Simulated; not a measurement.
An ordered 8-atom cell of AlIn₃N₄ on the zincblende lattice (Cm): a single-point calculation in a plane-wave code (HSE06). The geometry is the r2SCAN minimum.

Input (YAML):
```yaml
crystal:
  lattice:
    - [5.6791130702, -1.7032363638, 0.0057980597]
    - [5.6791130702, 1.7032363638, 0.0057980597]
    - [-1.0266007657, 0.0, 5.8524346806]
  atoms:
    - { symbol: Al, position: [-9.76362e-05, -9.76362e-05, -0.0016727532] }
    - { symbol: In, position: [0.4998949159, 0.4998949159, 0.4995431707] }
    - { symbol: In, position: [0.2541390387, 0.2541390387, 0.7599106495] }
    - { symbol: In, position: [0.7449155992, 0.7449155992, 0.2386193324] }
    - { symbol: "N", position: [0.5504897541, 0.5504897541, 0.1554040376] }
    - { symbol: "N", position: [0.0603549227, 0.0603549227, 0.7166883362] }
    - { symbol: "N", position: [0.8319836912, 0.8319836912, 0.9455261126] }
    - { symbol: "N", position: [0.3083197147, 0.3083197147, 0.4359811142] }
kpoints:
  mp_grid: { grid: [4, 4, 4] }
  band_path:
    path:
      - [0.0, 0.0, 0.0]
      - [-0.273170485, 0.273170485, 0.0]
      - [0.273170485, 0.726829515, 0.0]
      - [0.5, 0.5, 0.0]
      - [0.5, 0.5, -0.5]
      - [0.2655623683, 0.7344376317, -0.5]
      - [-0.2655623683, 0.2655623683, -0.5]
      - [0.0, 0.0, -0.5]
      - [0.0, 0.5, -0.5]
    npoints: 1
hamiltonian:
  xc: hse06
scf:
  occupations: { method: fixed }
  n_extra_bands: 6
output:
  forces: true
  stress: true
  eigenvalues: true
  write_density: true
  write_potential: true
  elf: true
  volumetric_format: npy
```

Problem. It ran on 1 × NVIDIA H100 80GB HBM3 with 2 threads of AMD EPYC 7R13 Processor (Zen 3), with other jobs on the host, load about 1.4 per core. About how long did it take, and what peak of host memory did it reach?

Solution. About 47 s, with a peak of 3 GiB.

The output, standing remarks left out:
```
Pseudopotential: Al, paw, valence charge 3, recommended cutoff 420 eV (normal)
Pseudopotential: In, paw, valence charge 13, recommended cutoff 420 eV (normal)
Pseudopotential: N, paw, valence charge 5, recommended cutoff 420 eV (normal)
Functional definition: HSE06
Crystal: 8 atoms, lattice volume = 113.240 Å³
Basis set: ecut = 420 eV, 2209 PW (Γ)
Bands: 37, of which v1, the nominal top of the filled ones, is band 31 counted from 1 (30 counted from 0)
Symmetry: 2 space group operations
Space group: Cm (ITA 8)
k-points: 24 of 64 (time reversal used)
Exchange kernel: α = 0.2500, screened, ω = 0.2079 Å⁻¹, Wigner–Seitz truncation, v(0) = 1034.8044 eV·Å³, q-mesh 4×4×4
hybrid outer 1: dexx = +2.840e-2 eV, tail = 3.92e-5 eV
hybrid outer 2: dexx = +5.031e-7 eV, tail = 1.18e-8 eV, Δε = 2.38e-3 eV, ΔF = 3.73e-3 eV/Å
Free energy (F): -18880.393822 eV
Fermi energy:    8.509903 eV
--- Forces (eV/Å), atoms counted from 1 ---
  atom   1  Al    -0.02283      0.00000    -0.03454
  atom   2  In    -0.05783      0.00000      0.03235
  atom   3  In      0.05112      0.00000      0.00533
  atom   4  In      0.03923      0.00000      0.01328
  atom   5  N       0.08170      0.00000      0.13610
  atom   6  N       0.07677      0.00000    -0.12206
  atom   7  N     -0.15276      0.00000    -0.02432
  atom   8  N     -0.01538      0.00000    -0.00613
--- Stress (GPa, compression-positive) ---
       -1.363463       0.000000      -0.090997
        0.000000      -0.911630       0.000000
       -0.091014       0.000000      -1.427328
  P = ⅓ Tr σ = -1.2341 GPa (-12.341 kbar)
```

Levels at the listed points, from bands.tsv (eV from the Fermi energy, bands near the gap, counted from 0):
```tsv
# k_distance	band_26	band_27	band_28	band_29	band_30	band_31	band_32	band_33	band_34
# fermi_ev = 8.509903
# [0, 0, 0] at k_distance = 0.000000
# [-0.273170485, 0.273170485, 0] at k_distance = 1.007717
# [0.273170485, 0.726829515, 0] at k_distance = 1.594692
# [0.5, 0.5, 0] at k_distance = 2.431459
# [0.5, 0.5, -0.5] at k_distance = 2.968164
# [0.2655623683, 0.7344376317, -0.5] at k_distance = 3.832997
# [-0.2655623683, 0.2655623683, -0.5] at k_distance = 4.406145
# [0, 0, -0.5] at k_distance = 5.385796
# [0, 0.5, -0.5] at k_distance = 6.349829
# levels_relative_to = fermi_ev
0.000	-1.103	-0.825	-0.275	-0.090	0.000	1.253	4.775	5.719	6.210
1.008	-2.656	-2.389	-1.987	-1.557	-1.093	5.046	5.873	6.274	6.778
1.595	-2.656	-2.389	-1.987	-1.557	-1.093	5.046	5.873	6.274	6.778
2.431	-1.151	-0.857	-0.491	-0.320	-0.259	3.702	3.760	4.318	5.143
2.968	-1.536	-1.456	-1.405	-0.655	-0.343	4.363	4.634	5.102	5.762
3.833	-2.139	-1.929	-1.636	-1.250	-1.052	4.279	4.535	5.307	6.019
4.406	-2.139	-1.929	-1.636	-1.250	-1.052	4.279	4.535	5.307	6.019
5.386	-1.194	-1.118	-0.820	-0.675	-0.643	3.820	4.027	6.467	6.881
6.350	-2.378	-1.869	-1.626	-0.965	-0.869	3.846	4.725	5.367	5.873
```
In order the rows are Γ, C, C₂, Y₂, M₂, D, D₂, A, L₂.

Planar averages along the third cell vector, from rho_z.tsv and v_z.tsv (valence density with its augmentation; electrostatic potential energy of an electron, of which only differences have a meaning):

| z (Å) | ρ (e/Å³) | v_es (eV) |
| --- | --- | --- |
| 0.00 | 0.325 | 6.41 |
| 0.15 | 0.300 | 7.16 |
| 0.45 | 0.326 | 6.56 |
| 0.59 | 0.385 | 5.17 |
| 0.74 | 0.464 | 3.84 |
| 0.89 | 0.560 | 2.96 |
| 1.19 | 0.755 | 2.93 |
| 1.34 | 0.793 | 3.71 |
| 1.49 | 0.756 | 4.64 |
| 1.63 | 0.655 | 5.40 |
| 1.93 | 0.431 | 5.94 |
| 2.08 | 0.390 | 5.45 |
| 2.23 | 0.419 | 4.49 |
| 2.38 | 0.504 | 3.39 |
| 2.67 | 0.740 | 2.12 |
| 2.82 | 0.820 | 2.45 |
| 2.97 | 0.820 | 3.32 |
| 3.12 | 0.732 | 4.41 |
| 3.42 | 0.462 | 6.05 |
| 3.57 | 0.376 | 6.24 |
| 3.71 | 0.362 | 5.75 |
| 3.86 | 0.426 | 4.73 |
| 4.16 | 0.689 | 2.52 |
| 4.31 | 0.814 | 2.18 |
| 4.46 | 0.874 | 2.54 |
| 4.60 | 0.835 | 3.43 |
| 4.90 | 0.572 | 5.48 |
| 5.05 | 0.460 | 5.69 |
| 5.20 | 0.400 | 5.34 |
| 5.35 | 0.382 | 4.97 |
| 5.64 | 0.370 | 5.04 |
| 5.79 | 0.353 | 5.60 |

The HSE06 gap is direct at Γ: 1.25 eV. The mean pressure at these positions is -1.2 GPa, compression counted positive. (The program warns that its thresholds are loose for a hybrid's stress.) The largest force is 0.16 eV/Å.

No spin polarisation. The prototype was imposed, so other structures may be more stable.

No spin-orbit coupling is included; it can move band edges with weight on the heavy atoms by tenths of an eV.

The meshes of the hybrids are coarse, so their gaps aren't converged to the digits shown.
